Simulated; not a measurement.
Computed with DFT PBE, scalar-relativistic, plane waves, PAW. All cells share a 420 eV cutoff and Γ-centred k meshes spaced at most about 0.3 Å⁻¹ (about 0.25 or finer for metals, 2π included). No spin polarisation.

All energies are static (0 K, no zero-point motion).

Two forms of C3N2 were relaxed alike.

1.

```
C N
1.0
     2.52876    0.00000    0.00000
    -1.26438    2.18997    0.00000
     0.00000    0.00000    5.15531
C N
3 2
Direct
  0.33333 0.66667 0.44865
  0.66667 0.33333 0.55135
  0.00000 0.00000 0.00000
  0.33333 0.66667 0.16781
  0.66667 0.33333 0.83219
```

2.

```
C N
1.0
     1.16946    0.67519    9.41670
    -1.16946    0.67519    9.41670
     0.00000   -1.35037    9.41670
C N
3 2
Direct
  0.00000 0.00000 0.00000
  0.24839 0.24839 0.24839
  0.75161 0.75161 0.75161
  0.42924 0.42924 0.42924
  0.57076 0.57076 0.57076
```

Question: Which would you expect to be lower, and how large is the difference?

Answer: Cell 1 is lower, by 0.44 eV/atom. Cell 1 has space group P-3m1 (No. 164), 5.7 Å³/atom and a gap of 1.61 eV on its mesh; cell 2 has space group R-3m (No. 166), 8.9 Å³/atom and no gap. Counting N atoms around C (those within 1.25 times the shortest such distance or 1.15 times the sum of covalent radii; the shortest distance is added where it is long for a bond; a slash parts the counts of unlike sites), cell 1 has C 1/6 and cell 2 has C 3/6 from 3.0 Å. Cell 1 holds C–C nets (shortest 1.55 Å); in cell 2 the shortest C–C distance is 2.34 Å. Even the lower one lies +1.15 eV/atom against the reference forms of the elements (uncorrected), so neither is stable at this level. In cell 1, C on a site of symmetry 3m is surrounded by 1 N at 1.45 Å and 3 C at 1.55 Å; C on a site of symmetry -3m is surrounded by 6 N at 1.70 Å; N has 1 C at 1.45 Å and 3 C at 1.70 Å. In cell 2, C on a site of symmetry -3m has 6 C at 2.34 Å (long contacts); C on a site of symmetry 3m is surrounded by 3 N at 1.39 Å; around N lie 3 C at 1.39 Å. Both come from invented guesses.

Weakly bound directions are ill-defined at this level, which has no dispersion term (R-3m), and this can change margins and order among such cells. Kohn–Sham gaps at this level usually fall short of measured ones. Cells relaxed within their symmetry can be saddle points.
